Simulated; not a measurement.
Molecular dynamics on a 2×2×1 supercell (16 atoms) of BiB₂As (ordering on zincblende), relaxed with r2SCAN. Forces come from PBE in a plane-wave code: a Nosé-Hoover thermostat at fixed volume, 2200 K, steps of 1.5 fs. Computed, non-magnetic; the trajectory is short and the cell small, so nothing here is a converged average. The structure comes from a prototype and may be hypothetical.

```yaml
crystal:
  lattice:
    - [7.2287023002, 0.0, 0.0]
    - [0.0, 7.2287023002, 0.0]
    - [0.0, 0.0, 5.1733838327]
  atoms:
    - { symbol: As, position: [0.0, 0.0, 0.0] }
    - { symbol: B, position: [0.0, 0.25, 0.7807602849] }
    - { symbol: Bi, position: [0.25, 0.25, 0.5] }
    - { symbol: B, position: [0.25, 0.0, 0.2192397151] }
    - { symbol: As, position: [0.0, 0.5, 0.0] }
    - { symbol: B, position: [0.0, 0.75, 0.7807602849] }
    - { symbol: Bi, position: [0.25, 0.75, 0.5] }
    - { symbol: B, position: [0.25, 0.5, 0.2192397151] }
    - { symbol: As, position: [0.5, 0.0, 0.0] }
    - { symbol: B, position: [0.5, 0.25, 0.7807602849] }
    - { symbol: Bi, position: [0.75, 0.25, 0.5] }
    - { symbol: B, position: [0.75, 0.0, 0.2192397151] }
    - { symbol: As, position: [0.5, 0.5, 0.0] }
    - { symbol: B, position: [0.5, 0.75, 0.7807602849] }
    - { symbol: Bi, position: [0.75, 0.75, 0.5] }
    - { symbol: B, position: [0.75, 0.5, 0.2192397151] }
kpoints:
  mp_grid: { grid: [2, 2, 4] }
hamiltonian:
  xc: pbe
scf:
  occupations: { method: fermi_dirac, width: 0.19 }
md:
  ensemble: nvt_nose_hoover
  temperature: 2200
  timestep: 1.5
  n_steps: 20
  initial_velocities: maxwell_boltzmann
  seed: 8546
```

Command: `dft run input.yaml --threads 4 --pin off --max-ram 3686MiB --backend cpu --events-out ev --progress --plain --runs-dir out`.

**Question.** What wall time did it need on 4 threads of Arm Neoverse N1, with other jobs on the host, load about 0.9 per core, and what peak of host memory did it reach?

**Answer.** About 3 min, with a peak of 1 GiB.

**Question.** How do temperature and energy develop?

**Answer.** The temperature starts at 2200 K, is lowest at step 11 (965 K, 16.5 fs) and ends at 1183 K. The thermostat hasn't had time to restore it. The atoms start on their lattice sites with kinetic energy alone, so much of it first passes into potential energy. By the last step the atoms have moved 0.18 Å in the root mean square, the drift of the whole cell taken out, 0.36 Å at most.
```csv
step,t (fs),T (K),free energy F from step 0 (meV/atom),kinetic energy (meV/atom),largest force (eV/Å)
0,0,2200,0.0,266.6,0.13
1,1.5,2174,3.1,263.5,0.52
2,3,2095,12.7,253.9,0.96
3,4.5,1970,28.0,238.7,1.44
4,6,1810,47.5,219.4,1.90
5,7.5,1631,69.5,197.6,2.32
6,9,1449,91.7,175.6,2.67
7,10.5,1281,112.2,155.2,2.94
8,12,1141,129.3,138.3,3.12
9,13.5,1040,141.7,126.0,3.19
10,15,982,148.9,118.9,3.26
11,16.5,965,151.1,116.9,3.36
12,18,983,148.9,119.2,3.41
13,19.5,1027,143.7,124.5,3.44
14,21,1085,136.9,131.4,3.44
15,22.5,1144,130.0,138.6,3.43
16,24,1195,124.2,144.8,3.40
17,25.5,1228,120.5,148.8,3.58
18,27,1238,119.6,150.1,3.78
19,28.5,1223,121.9,148.3,3.99
20,30,1183,127.4,143.3,4.18
```

Positions (Å) and forces (eV/Å) at step 20:
```
As   0.191   0.025   0.028    -3.108   0.016  -0.636
B    0.131   1.932   4.133    -0.895  -0.836  -0.311
Bi   1.739   1.768   2.523     0.674   1.791  -0.053
B    1.774  -0.055   1.243    -0.655  -0.038   0.106
As   0.075   3.655   0.106     0.191  -0.302  -0.365
B   -0.015   5.351   4.153     0.473   1.003  -0.572
Bi   1.777   5.394   2.642     0.668  -0.797  -0.269
B    1.966   3.650   1.042    -0.337  -0.205   0.396
As   3.291   0.161   0.016     4.085  -0.528  -0.727
B    3.540   1.876   3.931    -0.112  -0.070   0.366
Bi   5.435   1.796   2.656     0.340  -0.460  -0.779
B    5.366   0.057   1.004     0.429  -0.306   0.844
As   3.686   3.725  -0.285    -0.380   0.078   2.510
B    3.632   5.657   4.017    -0.245  -0.634  -0.356
Bi   5.494   5.359   2.580    -0.868   1.816  -0.378
B    5.442   3.616   1.064    -0.261  -0.528   0.225
```
